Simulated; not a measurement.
Zincblende alloy of GaAs and GaP (16 of 32 As sites exchanged), 64 atoms

All numbers below come from an electronic-structure code, DFT, PBEsol, PAW, plane waves.

Command (of this form; memory limits and the device number are left out):

```sh
dft run in.yaml --threads 8 --pin off --runs-dir r --events-out ev --progress --plain --backend cuda
```

The input less its lattice and atoms:

```yaml
kpoints:
  mp_grid: { grid: [1, 1, 1], shift: [0.5, 0.5, 0.5] }
hamiltonian:
  xc: pbesol
scf:
  occupations: { method: fermi_dirac, width: 0.01 }
relax:
  f_tol: 0.03
  max_steps: 80
  escape_saddle: false
  adjacent_minimum: "off"
  cell: { fix: [shape] }
output:
  forces: true
  eigenvalues: true
  populations: true
```

Start:

```xyz
64
Lattice="11.0985 0.0000 0.0000 0.0000 11.0985 0.0000 0.0000 0.0000 11.0985" Properties=species:S:1:pos:R:3 pbc="T T T"
Ga    0.0266    0.0082    0.0040
Ga   11.0893    0.0247    5.5381
Ga   11.0845    5.5826   11.0817
Ga   11.0951    5.5628    5.5126
Ga    5.5657   11.0866   11.0850
Ga    5.5474    0.0455    5.5059
Ga    5.5808    5.5541   11.0894
Ga    5.5512    5.5499    5.5570
Ga    2.7865    2.8153   11.0924
Ga    2.7697    2.7750    5.5633
Ga    2.8026    8.3267   11.0976
Ga    2.7563    8.3342    5.5514
Ga    8.3014    2.7433   11.0961
Ga    8.3180    2.7916    5.5342
Ga    8.3476    8.3382    0.0142
Ga    8.3520    8.3015    5.5511
Ga    2.7394   11.0829    2.8104
Ga    2.7848    0.0003    8.3181
Ga    2.7648    5.5440    2.7237
Ga    2.7688    5.5609    8.3058
Ga    8.3059   11.0946    2.7310
Ga    8.3435    0.0004    8.2645
Ga    8.3085    5.5178    2.7528
Ga    8.3520    5.5463    8.3175
Ga   11.0962    2.7561    2.7809
Ga   11.0913    2.7663    8.3399
Ga   11.0906    8.3204    2.8181
Ga   11.0936    8.3116    8.3154
Ga    5.5490    2.7983    2.7759
Ga    5.5240    2.7792    8.3221
Ga    5.5535    8.3035    2.7958
Ga    5.5533    8.3223    8.3466
As    1.3665    1.3732    1.3800
As    1.3828    6.9021    1.3666
As    6.9361    1.4256    1.4041
As    6.9343    1.3667    6.9331
As    6.9236    6.9115    1.3606
As    6.9451    6.9158    6.9269
As    9.6773    4.1654    1.3644
As    9.7213    9.7006    1.3861
As    9.7472    9.6926    6.9385
As    4.1544    1.3946    4.1851
As    4.1297    6.9540    9.7136
As    9.7519    6.9608    9.7332
As    1.4203    9.6912    9.7154
As    6.9577    4.1719    4.1822
As    6.9736    4.1603    9.6979
As    6.9211    9.6911    4.1056
P     1.3660    1.4230    6.9343
P     1.3856    6.9445    6.8902
P     4.1477    4.1671    1.3940
P     4.1665    4.1508    6.9322
P     4.1934    9.7309    1.3498
P     4.1493    9.7124    6.9456
P     9.7561    4.1354    6.9362
P     4.1633    1.3836    9.7291
P     4.1541    6.9366    4.1996
P     9.7287    1.3815    4.1616
P     9.7106    1.3977    9.7102
P     9.7115    6.9464    4.1537
P     1.3754    4.1876    4.1498
P     1.4041    4.1686    9.6828
P     1.3539    9.7211    4.1896
P     6.9603    9.7154    9.7056
```

Steps:

```
 step  energy less the first (eV)  largest force component (eV/Å)  pressure (GPa)
start                       0.000                           1.152            0.51
    1                      -1.037                           0.321           -0.02
    2                      -1.101                           0.020           -0.01
    3                      -1.101                           0.020           -0.01
```

A structure on the way, about -1.04 eV from the start:

```
Ga As P
1.0
    11.11180    0.00000    0.00000
     0.00000   11.11180    0.00000
     0.00000    0.00000   11.11180
Ga As P
32 16 16
Direct
  0.00020 0.00413 0.99692
  0.00520 0.00340 0.49679
  0.00497 0.49979 0.99712
  0.00244 0.49889 0.49874
  0.49403 0.99690 0.99708
  0.49625 0.00021 0.50130
  0.49862 0.49793 0.00140
  0.49267 0.50085 0.50016
  0.25327 0.25398 0.99603
  0.24599 0.25228 0.50406
  0.25275 0.75310 0.00054
  0.24965 0.74942 0.50180
  0.75279 0.24669 0.99666
  0.75491 0.25117 0.50050
  0.74852 0.75310 0.99708
  0.75427 0.74667 0.49762
  0.24805 0.99467 0.24989
  0.25348 0.00342 0.74505
  0.25207 0.49535 0.25202
  0.24617 0.49784 0.74677
  0.75170 0.00299 0.25230
  0.75081 0.99996 0.75232
  0.75341 0.50081 0.25061
  0.75246 0.49558 0.74512
  0.00225 0.24928 0.25720
  0.00102 0.24983 0.74865
  0.00050 0.74997 0.25736
  0.00457 0.74751 0.74540
  0.49686 0.25162 0.24785
  0.49158 0.25038 0.74799
  0.49393 0.75016 0.25301
  0.49864 0.75623 0.74995
  0.12607 0.12729 0.12441
  0.12821 0.62444 0.12823
  0.62371 0.12449 0.12262
  0.62487 0.12506 0.62593
  0.62272 0.62561 0.12590
  0.62324 0.62507 0.62408
  0.87840 0.37363 0.12490
  0.87598 0.87583 0.12534
  0.87823 0.87648 0.62356
  0.37063 0.12535 0.37648
  0.37340 0.62489 0.87286
  0.87726 0.62435 0.87244
  0.12769 0.87764 0.87182
  0.62497 0.37621 0.37655
  0.62386 0.37250 0.87243
  0.62378 0.87455 0.37507
  0.12462 0.12648 0.62531
  0.12626 0.62289 0.62120
  0.37355 0.37457 0.12500
  0.37125 0.37552 0.62435
  0.37452 0.87462 0.12516
  0.37310 0.87571 0.62370
  0.88010 0.37406 0.62366
  0.37358 0.12528 0.87376
  0.37089 0.62536 0.37597
  0.87763 0.12516 0.37762
  0.87710 0.12637 0.87167
  0.87835 0.62299 0.37657
  0.12620 0.37544 0.37715
  0.12597 0.37329 0.87182
  0.12712 0.87381 0.37717
  0.62317 0.87743 0.87503
```

End:

```xyz
64
Lattice="11.1110 0.0000 0.0000 0.0000 11.1110 0.0000 0.0000 0.0000 11.1110" Properties=species:S:1:pos:R:3 pbc="T T T"
Ga   11.0860    0.0433   11.0659
Ga    0.0576    0.0399    5.5301
Ga    0.0563    5.5180   11.0750
Ga    0.0182    5.5527    5.5530
Ga    5.5076   11.0864   11.0754
Ga    5.5257   11.0803    5.5876
Ga    5.5268    5.5204    0.0246
Ga    5.4736    5.5584    5.5604
Ga    2.8074    2.8074   11.0677
Ga    2.7316    2.8114    5.5868
Ga    2.8039    8.3679    0.0308
Ga    2.7733    8.3270    5.5617
Ga    8.3711    2.7414   11.0708
Ga    8.4041    2.7771    5.5635
Ga    8.2892    8.3685   11.0717
Ga    8.3729    8.2967    5.5170
Ga    2.7702   11.0416    2.7689
Ga    2.8046    0.0489    8.2828
Ga    2.8018    5.5131    2.8200
Ga    2.7372    5.5310    8.2888
Ga    8.3630    0.0506    2.8210
Ga    8.3380    0.0032    8.3922
Ga    8.3772    5.6034    2.8041
Ga    8.3636    5.5083    8.2777
Ga    0.0285    2.7848    2.8510
Ga    0.0125    2.7700    8.3184
Ga    0.0110    8.3321    2.8479
Ga    0.0583    8.2957    8.2785
Ga    5.5241    2.8054    2.7360
Ga    5.4771    2.7824    8.3157
Ga    5.4775    8.3306    2.7807
Ga    5.5535    8.4023    8.3233
As    1.4018    1.4017    1.3837
As    1.4105    6.9351    1.4184
As    6.9350    1.3781    1.3628
As    6.9455    1.3924    6.9583
As    6.9229    6.9557    1.3962
As    6.9329    6.9456    6.9298
As    9.7480    4.1544    1.3965
As    9.7252    9.7339    1.3966
As    9.7459    9.7356    6.9292
As    4.1353    1.3899    4.1718
As    4.1561    6.9441    9.7047
As    9.7337    6.9344    9.6963
As    1.4111    9.7447    9.6942
As    6.9461    4.1801    4.1751
As    6.9349    4.1439    9.7032
As    6.9359    9.7111    4.1618
P     1.3924    1.4110    6.9400
P     1.4038    6.9226    6.9070
P     4.1435    4.1675    1.3834
P     4.1226    4.1679    6.9379
P     4.1657    9.7233    1.3856
P     4.1439    9.7239    6.9392
P     9.7731    4.1568    6.9286
P     4.1537    1.3923    9.7043
P     4.1311    6.9440    4.1748
P     9.7625    1.4023    4.1884
P     9.7368    1.4026    9.6908
P     9.7614    6.9333    4.1867
P     1.3953    4.1780    4.1953
P     1.4027    4.1448    9.6832
P     1.4039    9.7132    4.1878
P     6.9199    9.7493    9.7157
```

Self-consistency was reached.

Time: 14 s of wall time on one NVIDIA GB300 with 8 processor threads, on a host shared with other runs; peak host memory 2.2 GiB.

Problem. How much energy did the relaxation gain, and which atom moved most?

Solution. 1.10 eV in 3 steps, from a start with small random displacements; atom 22 (Ga) moved 0.12 Å, the median atom 0.05 Å (drift of the whole cell removed).
